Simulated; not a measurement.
**CoH2Cl2O: Electrostatic potentials at the Cl nuclei**

Cell: a refined structure from the COD, its atoms then relaxed with PBE in this cell.

```
Co H Cl O
1.0
     8.82070    0.00000    0.00000
     0.00000    3.54350    0.00000
     0.00000    0.00000   11.29440
Co H Cl O
4 8 8 4
Direct
  0.17822 0.25000 0.48405
  0.32178 0.75000 0.98405
  0.67822 0.25000 0.01595
  0.82178 0.75000 0.51595
  0.31415 0.25000 0.27299
  0.18585 0.75000 0.77299
  0.81415 0.25000 0.22701
  0.68585 0.75000 0.72701
  0.44935 0.25000 0.36874
  0.05065 0.75000 0.86874
  0.94935 0.25000 0.13126
  0.55065 0.75000 0.63126
  0.30166 0.75000 0.59612
  0.19834 0.25000 0.09612
  0.80166 0.75000 0.90388
  0.69834 0.25000 0.40388
  0.96372 0.25000 0.62294
  0.53628 0.75000 0.12294
  0.46372 0.25000 0.87706
  0.03628 0.75000 0.37706
  0.33869 0.25000 0.35797
  0.16131 0.75000 0.85797
  0.83869 0.25000 0.14203
  0.66131 0.75000 0.64203
```

Sites (sets of like atoms) are named by element and the number of their first atom in this list.

Level of theory: DFT, PBE, plane waves and PAW, scalar-relativistic, collinear spin, 420 eV cutoff, Γ-centred 3×6×2 k-points, Fermi–Dirac smearing 0.02 eV. Start moments as typed (μB): 3 3 -3 -3 0 0 0 0 0 0 0 0 0 0 0 0 0 0 0 0 0 0 0 0 by atom.

The potential at a nucleus is that of all electrons and the other nuclei. A higher potential binds the core electrons more strongly, so differences between sites of one element are the initial-state part of core-level shifts.

Question: Rank the Cl sites by the potential at the nucleus, lowest first, and give each against the lowest.
A. atom 17: 3 Co at 2.46–2.48 Å
B. atom 13: 2 Co at 2.43 Å; also 2 H at 2.23–2.24 Å

Answer: B (0.00 V), A (0.22 V).

The program didn't check the stability of this electronic state in full, so a lower one may lie near. The magnetic order is the one that the run reached from its start moments, not necessarily the measured one.

Cost: the run behind this (24 atoms in its input) took 76 s (wall time) on 4 threads of Intel Xeon 6975P-C (Granite Rapids), with a peak memory of 3 GiB. The command was `dft run input.yaml --threads 4 --pin off --max-ram 8192MiB --backend cpu --events-out ev --progress --plain --runs-dir out`. The host was shared, and the program was a development build.
